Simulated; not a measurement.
An input:

```yaml
crystal:
  lattice:
    - [5.3913153526, 0.0, 0.0]
    - [-2.6956576763, 4.6690160552, 0.0]
    - [0.0, 0.0, 3.2145572076]
  atoms:
    - { symbol: Sb, position: [0.0, 1.0, 0.0] }
    - { symbol: Sb, position: [0.3333333333, 0.6666666667, 0.5] }
    - { symbol: Sb, position: [0.6666666667, 0.3333333333, 0.5] }
hamiltonian:
  xc: revpbe
  pseudopotentials:
    kind: paw
    paw:
      Sb: "pseudopotentials/Sb.paw"
basis:
  ecutwfc: 420
  fft_grid_basis: typed
kpoints:
  mp_grid: { grid: [8, 8, 11], shift: [0, 0, 0] }
magnetization:
  spin_polarized: false
scf:
  occupations: { method: fermi_dirac, width: 0.1 }
  lower_state_search: "off"
output:
  stress: true
```

Terminal output

```
Engine: dft, aarch64-unknown-linux-gnu
Pseudopotentials: kind: paw
Pseudopotential: Sb, paw, valence charge 15, recommended cutoff 420 eV (normal) 
Functional definition: revPBE
  parameter kappa = 1.245
  parameter beta = 0.06672455060314922
  exchange = pbe_x(kappa = kappa, mu = beta*pi^2/3)
  correlation = pbe_c(beta = beta)
Crystal: 3 atoms, lattice volume = 80.917 Å³
Basis set: ecut = 420 eV, 1589 PW (Γ)
Bands: 27, of which v1, the nominal top of the filled ones, is band 23 counted from 1 (22 counted from 0)
Symmetry: 24 space group operations
Space group: P6/mmm (ITA 191), of the structure as read, at distance tolerance 4.3e-5 Å
k-points: 60 of 704
Non-local potential: Sb, projectors of the file, l = 0: 2, l = 1: 2, l = 2: 2, l = 3: 2
PAW form: soft (Blöchl's): semilocal exchange-correlation on the pseudo side does not see the compensation charge
PAW frozen core: Sb, regenerated for the run's functional, and the local potential with it (the file was generated under x = pbe(κ = 0.804, μ = 0.2195149727645171), c = pbe(β = 0.06672455060314922))
PAW one-centre angular grid: Sb, 590 points (default); XC on 64 Gauss nodes
Initial density: superposition of atomic densities (neutral atoms: chi_scale 0, normalization atom), corrected by the library's trained network
Initial wavefunctions: pseudopotential atomic-orbital guess
Functional: x = revpbe(κ = 1.245, μ = 0.2195149727645171), c = pbe(β = 0.06672455060314922)
SCF iter   1: F=—  HF=-19471.251082 eV  |F-HF|=—  |Δ(HF+E_count)|=         —  Δρ=3.12e-3  dr2=1.02e-2  ethr=1.77e-3  ⟨swp⟩=6.0  Hψ=6882  notcnv=0
SCF iter   2: F=—  HF=-19471.248513 eV  |F-HF|=—  |Δ(HF+E_count)|=   2.57e-3  Δρ=1.42e-3  dr2=3.28e-3  ethr=2.27e-5  ⟨swp⟩=2.2  Hψ=3295  notcnv=0
SCF iter   3: F=—  HF=-19471.248162 eV  |F-HF|=—  |Δ(HF+E_count)|=   3.52e-4  Δρ=5.40e-4  dr2=3.23e-4  ethr=7.28e-6  ⟨swp⟩=1.8  Hψ=1710  notcnv=0
SCF iter   4: F=—  HF=-19471.248138 eV  |F-HF|=—  |Δ(HF+E_count)|=   2.35e-5  Δρ=1.27e-4  dr2=8.85e-6  ethr=7.19e-7  ⟨swp⟩=2.0  Hψ=2015  notcnv=0
SCF iter   5: F=—  HF=-19471.248138 eV  |F-HF|=—  |Δ(HF+E_count)|=   4.89e-7  Δρ=3.57e-5  dr2=1.25e-6  ethr=1.97e-8  ⟨swp⟩=2.0  Hψ=2985  notcnv=0
SCF iter   6: F=-19471.248137 eV  HF=-19471.248137 eV  |F-HF|=9.71e-8  |Δ(HF+E_count)|=   8.73e-8  Δρ=1.28e-5  dr2=9.66e-8  ethr=2.22e-10  ⟨swp⟩=3.0  Hψ=6787  notcnv=0
SCF 1 converged in 6 iterations: F = -19471.248137 eV  dr2 = 9.66e-8
SCF converged after 6 iterations
Free energy (F): -19471.248137 eV
Harris-Foulkes:  -19471.248137 eV  (|F-HF|=9.71e-8)
Internal energy: -19471.191151 eV  (E = F + TS)
E sigma→0 (E₀):  -19471.219644 eV
Entropy (-TS):   -0.056987 eV (-18.996 meV/atom)
Fermi energy:    11.613200 eV
--- Per-component energies (eV) ---
  E_band       = -432.497293
  E_kinetic    = 618.992315
  E_local      = -4316.179258  (includes V_loc(G=0)·N_el)
  E_nonlocal   = 1083.768162
  E_hartree    = 1974.034027
  E_xc         = -415.721663
  E_vxc        = -288.383615  (∫ρ·V_xc dr)
  E_paw        = -13742.727506  (= ΣΔE_a)
  E_vpaw       = -1478.789147  (= ΣTr[D̂ρ^β])
  E_aug_tail   = -0.000004  (compensation charges beyond the density's cutoff)
  E_ewald      = -4673.336489
  E_core_change = -0.020735  (= ΣΔE_core)
  E_smearing   = -0.056987  (= −TS)
  E_closure    = -0.000000  (closes the sum)
  Σ components = -19471.248137   (vs F -19471.248137, Δ=0.00e0)
--- Stress (GPa, compression-positive) ---
        2.906884       0.000000      -0.000000
        0.000000       2.906884      -0.000000
       -0.000000      -0.000000       0.966474
  P = ⅓ Tr σ = 2.2601 GPa (22.601 kbar)
```

Timing: the revPBE equation of state behind this (3 atoms in its input) took 3 s (wall time) on 2 threads of Arm Neoverse V1. The host was shared with other jobs. The program was a development build.
